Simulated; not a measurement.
# Calculated electric field gradients for Ti₆Ge₅ at a changed volume

The cell is a measured structure from the Crystallography Open Database (COD), relaxed with PBE at fixed cell and then changed (volume scaled by 0.94, ions relaxed).

```cif
data_Ti6Ge5
_symmetry_space_group_name_H-M 'Ibam'
_symmetry_Int_Tables_number 72
_cell_length_a 7.7916
_cell_length_b 16.5697
_cell_length_c 5.1262
_cell_angle_alpha 90.000
_cell_angle_beta 90.000
_cell_angle_gamma 90.000
loop_
_atom_site_label
_atom_site_type_symbol
_atom_site_symmetry_multiplicity
_atom_site_Wyckoff_symbol
_atom_site_fract_x
_atom_site_fract_y
_atom_site_fract_z
Ti1 Ti 8 j 0.1127 0.1418 0.0000
Ti5 Ti 8 j 0.2427 0.4363 0.0000
Ti9 Ti 8 g 0.5000 0.8086 0.2500
Ge13 Ge 8 j 0.2984 0.2883 0.0000
Ge17 Ge 8 j 0.4026 0.0672 0.0000
Ge21 Ge 4 a 0.0000 0.0000 0.7500
```

One atom of each set is listed; the run and its k-mesh use a cell of 22 atoms with edges of 9.51, 9.51, 9.51 Å.

Method: Kohn–Sham DFT, PBE, plane waves and PAW, scalar-relativistic, 420 eV cutoff, Γ-centred 8×8×8 k-points, Fermi–Dirac smearing 0.05 eV.

C_Q = eQV_zz/h, which is 24.18 MHz for Q = 1 b and V_zz = 10²¹ V/m²; η = (V_xx − V_yy)/V_zz.

⁴⁷Ti: I = 5/2, Q = 302.0 mb; Ge-73: I = 9/2, Q = -196.0 mb. Nuclear quadrupole moments: year-2017 set (Pyykkö).

```
site  atoms                                                         first shell  V_zz (10²¹ V/m²)     η  C_Q (MHz)
 Ti1      4  7 Ge at 2.57–2.90 Å, 7 Ti at 3.08–3.17 Å; also 3 Ti at 3.38–3.59 Å              2.04  0.46       14.9
 Ti5      4                       7 Ge at 2.45–2.80 Å; also 4 Ti at 3.08–3.11 Å             -2.43  0.69      -17.7
 Ti9      4                                 6 Ge at 2.54–2.68 Å, 2 Ti at 2.56 Å              2.69  0.95       19.6
Ge13      4                                 9 Ti at 2.49–2.90 Å, 2 Ge at 2.96 Å            -11.71  0.60       55.5
Ge17      4       7 Ti at 2.45–2.80 Å, 3 Ge at 2.70–2.98 Å; also 2 Ge at 3.40 Å            -11.35  0.13       53.8
Ge21      2                                 2 Ge at 2.56 Å, 8 Ti at 2.60–2.82 Å            -10.09  0.93       47.8
```

At Ge17 V_zz points along its shortest bond, to Ti (within 11°).

With no gap above 0.1 eV, as in a metal, the gradients converge slowly in k; expect changes of a tenth or more on a denser mesh. At this changed cell the PBE pressure is 10 GPa. Where η is near 1 the sign of V_zz means little.

A run of the calculation behind this (22 atoms in its input) took 4.6 min (wall time) on 4 threads of Arm Neoverse V1, with a peak memory of 4.6 GiB. Launch command: `dft run input.yaml --threads 4 --pin off --max-ram 8192MiB --backend cpu --events-out ev --progress --plain --runs-dir out`. The host was shared with other jobs. The program was a development build.
